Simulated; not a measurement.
An input:

```yaml
crystal:
  lattice:
    - [14.0, 0.0, 0.0]
    - [0.0, 14.4, 0.0]
    - [0.0, 0.0, 14.8]
  atoms:
    - { symbol: Co, position: [0.5, 0.5, 0.5], spin: 1.0 }
  symmetry: { detect: false, time_reversal: true }
hamiltonian:
  xc: lda
  pseudopotentials:
    kind: paw
    paw:
      Co: "pseudopotentials/Co.paw"
basis:
  ecutwfc: 420
  fft_grid_basis: typed
kpoints:
  mp_grid: { grid: [1, 1, 1], shift: [0, 0, 0] }
magnetization:
  spin_polarized: true
scf:
  occupations: { method: fermi_dirac, width: 0.01 }
```

and its output:

```
Warning: the record states the generating functional pbe (its physics header spells it `PBE`), which answers neither for hamiltonian.xc's functional nor for the lda family's — results may be inconsistent (PPs are generated against a specific XC)
Engine: dft, aarch64-unknown-linux-gnu
Pseudopotentials: kind: paw
Pseudopotential: Co, paw, valence charge 17, recommended cutoff 420 eV (normal) 
Functional definition: SPW92
  exchange = slater_x
  correlation = pw_c
Crystal: 1 atoms, lattice volume = 2983.680 Å³
Basis set: ecut = 420 eV, 58327 PW (Γ)
Bands: 13, of which v1, the nominal top of the filled ones, is band 9 counted from 1 (8 counted from 0)
Symmetry: 1 space group operations
k-points: 1
Non-local potential: Co, projectors of the file, l = 0: 3, l = 1: 2, l = 2: 3, l = 3: 1
PAW form: soft (Blöchl's): semilocal exchange-correlation on the pseudo side does not see the compensation charge
PAW frozen core: Co, regenerated for the run's functional, and the local potential with it (the file was generated under x = pbe(κ = 0.804, μ = 0.2195149727645171), c = pbe(β = 0.06672455060314922))
PAW one-centre angular grid: Co, 590 points (default); XC on 64 Gauss nodes
Initial density: superposition of atomic densities (neutral atoms: chi_scale 0, normalization atom)
Starting moments: Σ|m| = 1 μB on 1 of 1 site
Initial wavefunctions: pseudopotential atomic-orbital guess
Functional: x = slater, c = lda
SCF iter   1: F=—  HF=-5055.550149 eV  |F-HF|=—  |Δ(HF+E_count)|=         —  Δρ=1.73e-2 (↑1.73e-2 ↓8.98e-3)  dr2=1.81e0  dr2_m=4.69e0  M=3.000 μB ∫|m|=3.013 μB  β_m=0.30  ethr=3.10e-3  ⟨swp⟩=7.0  Hψ=174  notcnv=0
Mixer restart at iter 1: flushing history
SCF iter   2: F=—  HF=-5055.978430 eV  |F-HF|=—  |Δ(HF+E_count)|=   4.28e-1  Δρ=1.13e-2 (↑9.23e-3 ↓1.13e-2)  dr2=6.36e-2  dr2_m=2.86e0  M=3.000 μB ∫|m|=3.014 μB  β_m=0.53  ethr=3.10e-3  ⟨swp⟩=3.5  Hψ=78  notcnv=0
SCF iter   3: F=—  HF=-5055.784681 eV  |F-HF|=—  |Δ(HF+E_count)|=   1.94e-1  Δρ=8.33e-3 (↑8.33e-3 ↓8.02e-3)  dr2=5.51e0  dr2_m=1.90e-2  M=3.000 μB ∫|m|=3.011 μB  β_m=0.43  ethr=3.74e-4  ⟨swp⟩=4.5  Hψ=89  notcnv=0
SCF iter   4: F=—  HF=-5055.868030 eV  |F-HF|=—  |Δ(HF+E_count)|=   8.33e-2  Δρ=3.47e-4 (↑2.92e-4 ↓3.47e-4)  dr2=9.77e-3  dr2_m=8.56e-4  M=3.000 μB ∫|m|=3.013 μB  β_m=0.65  ethr=3.74e-4  ⟨swp⟩=4.0  Hψ=96  notcnv=0
SCF iter   5: F=—  HF=-5056.034416 eV  |F-HF|=—  |Δ(HF+E_count)|=         —  Δρ=6.04e-3 (↑1.62e-4 ↓6.04e-3)  dr2=1.60e-1  dr2_m=2.51e-1  M=3.000 μB ∫|m|=3.038 μB  β_m=0.65  ethr=5.75e-5  ⟨swp⟩=4.0  Hψ=71  notcnv=0
Mixer restart at iter 5: flushing history
SCF iter   6: F=—  HF=-5056.067722 eV  |F-HF|=—  |Δ(HF+E_count)|=   3.33e-2  Δρ=2.18e-3 (↑6.54e-4 ↓2.18e-3)  dr2=2.76e-2  dr2_m=3.68e-2  M=3.000 μB ∫|m|=3.039 μB  β_m=0.82  ethr=5.75e-5  ⟨swp⟩=3.5  Hψ=63  notcnv=0
SCF iter   7: F=—  HF=-5056.096813 eV  |F-HF|=—  |Δ(HF+E_count)|=   2.91e-2  Δρ=3.63e-3 (↑1.49e-3 ↓3.63e-3)  dr2=5.17e-1  dr2_m=3.30e-2  M=3.000 μB ∫|m|=3.040 μB  β_m=0.52  ethr=5.75e-5  ⟨swp⟩=4.5  Hψ=83  notcnv=0  recentre
...
SCF iter  22: F=-5056.097505 eV  HF=-5056.097505 eV  |F-HF|=6.39e-9  |Δ(HF+E_count)|=   6.25e-9  Δρ=7.00e-7 (↑1.59e-7 ↓7.00e-7)  dr2=1.21e-8  dr2_m=2.92e-9  M=3.000 μB ∫|m|=3.043 μB  β_m=0.92  ethr=8.30e-11  ⟨swp⟩=2.5  Hψ=45  notcnv=0
iter 23 met the thresholds in force, and the SCF goes on: an eigenvalue changes by 18.51 meV, over its tolerance of 1.00 meV (output.eigenvalues, Limitations)
SCF iter  23: F=-5056.097505 eV  HF=-5056.097505 eV  |F-HF|=3.11e-8  |Δ(HF+E_count)|=   1.55e-9  Δρ=1.48e-6 (↑6.15e-8 ↓1.48e-6)  dr2=3.91e-8  dr2_m=1.51e-8  M=3.000 μB ∫|m|=3.043 μB  β_m=0.96  ethr=7.12e-11  ⟨swp⟩=1.0  Hψ=69  notcnv=0
iter 24 met the thresholds in force, and the SCF goes on: an eigenvalue changes by 7.44 meV, over its tolerance of 1.00 meV (output.eigenvalues, Limitations)
SCF iter  24: F=-5056.097505 eV  HF=-5056.097505 eV  |F-HF|=4.36e-9  |Δ(HF+E_count)|=   1.37e-9  Δρ=5.93e-7 (↑5.15e-8 ↓5.93e-7)  dr2=6.45e-9  dr2_m=2.32e-9  M=3.000 μB ∫|m|=3.043 μB  β_m=1.00  ethr=7.12e-11  ⟨swp⟩=1.0  Hψ=67  notcnv=0
Mixer restart at iter 24: flushing history
iter 25 met the thresholds in force, and the SCF goes on: an eigenvalue changes by 14.67 meV, over its tolerance of 1.00 meV (output.eigenvalues, Limitations)
SCF iter  25: F=-5056.097505 eV  HF=-5056.097505 eV  |F-HF|=1.78e-8  |Δ(HF+E_count)|=   2.09e-9  Δρ=1.01e-6 (↑9.01e-8 ↓1.01e-6)  dr2=2.26e-8  dr2_m=6.24e-9  M=3.000 μB ∫|m|=3.043 μB  β_m=1.00  ethr=3.79e-11  ⟨swp⟩=1.0  Hψ=70  notcnv=0  κ⁻¹=1.0e0(r=1)
iter 26 met the thresholds in force, and the SCF goes on: an eigenvalue changes by 14.69 meV, over its tolerance of 1.00 meV (output.eigenvalues, Limitations)
SCF iter  26: F=-5056.097505 eV  HF=-5056.097505 eV  |F-HF|=1.73e-8  |Δ(HF+E_count)|=  6.08e-10  Δρ=1.04e-6 (↑5.30e-8 ↓1.04e-6)  dr2=2.24e-8  dr2_m=6.79e-9  M=3.000 μB ∫|m|=3.043 μB  β_m=1.00  ethr=3.79e-11  ⟨swp⟩=1.0  Hψ=65  notcnv=0  κ⁻¹=6.8e-2(r=2)
SCF iter  27: F=-5056.097505 eV  HF=-5056.097505 eV  |F-HF|=5.06e-10  |Δ(HF+E_count)|=  8.73e-11  Δρ=2.87e-7 (↑1.72e-8 ↓2.87e-7)  dr2=4.65e-10  dr2_m=6.15e-10  M=3.000 μB ∫|m|=3.043 μB  ethr=3.79e-11  ⟨swp⟩=1.0  Hψ=60  notcnv=0
SCF 1 converged in 27 iterations: F = -5056.097505 eV  dr2 = 4.65e-10
iteration 27: the least curvature of the free energy that was read at this close is 0.001 (0.048 in the run's own bands): near zero (its residual is 0.005), and the free energy falls along no way that was tried (none was if the reading's last walks met no value under 0.05)
at 1 of the mixer's solves, the last at iteration 8, it left a direction of its history that read negative out of its fit and stepped the other way along it
SCF converged after 27 iterations
an eigenvalue changed by more than its tolerance at an iteration that met the thresholds in force, so the SCF went on 4 times, its first undamped step at iteration 24: the last check found none over its tolerance
Magnetization: 3.0000 μB (10.0000 up, 7.0000 down)
Absolute magnetization: 3.0427 μB (∫|ρ↑−ρ↓|, with the PAW one-centre terms)
Spin contamination: 0.0040 ħ² per cell (⟨S²⟩ above its minimum at these occupations)
Per-site moments (μB) at R_I (Å): [(3.000003846427488, 5.775)]
Free energy (F): -5056.097505 eV
Harris-Foulkes:  -5056.097505 eV  (|F-HF|=5.06e-10)
Internal energy: -5056.097012 eV  (E = F + TS)
E sigma→0 (E₀):  -5056.097258 eV
Entropy (-TS):   -0.000493 eV (-0.493 meV/atom)
Fermi energy:    -4.211812 eV
--- Per-component energies (eV) ---
  E_band       = -616.131618
  E_kinetic    = 447.344329
  E_local      = -7077.906477  (includes V_loc(G=0)·N_el)
  E_nonlocal   = 476.727814
  E_hartree    = 3119.934449
  E_xc         = -149.074492
  E_vxc        = -193.483735  (∫ρ·V_xc dr)
  E_paw        = -1463.777700  (= ΣΔE_a)
  E_vpaw       = -508.681819  (= ΣTr[D̂ρ^β])
  E_aug_tail   = 0.000030  (compensation charges beyond the density's cutoff)
  E_ewald      = -409.763215
  E_core_change = 0.418251  (= ΣΔE_core)
  E_smearing   = -0.000493  (= −TS)
  E_closure    = 0.000000  (closes the sum)
  Σ components = -5056.097505   (vs F -5056.097505, Δ=0.00e0)
--- Band table (eV) ---
  k-point 0 ↑: bands = ["-99.2008", "-62.9963", "-62.9028", "-62.9025", "-6.7735", "-6.7732", "-6.1708", "-5.9187", "-5.9186", "-5.1334", "-1.1965", "-1.1963", "-0.9922"]
  k-point 0 ↓: bands = ["-96.7831", "-60.5770", "-60.5767", "-60.5291", "-4.3540", "-4.3539", "-4.2677", "-4.1560", "-3.8957", "-3.8954", "-0.6802", "-0.5960", "-0.5951"]
```

Cost: the run behind this took 38 s on 2 threads (processor not recorded). The program was a development build.
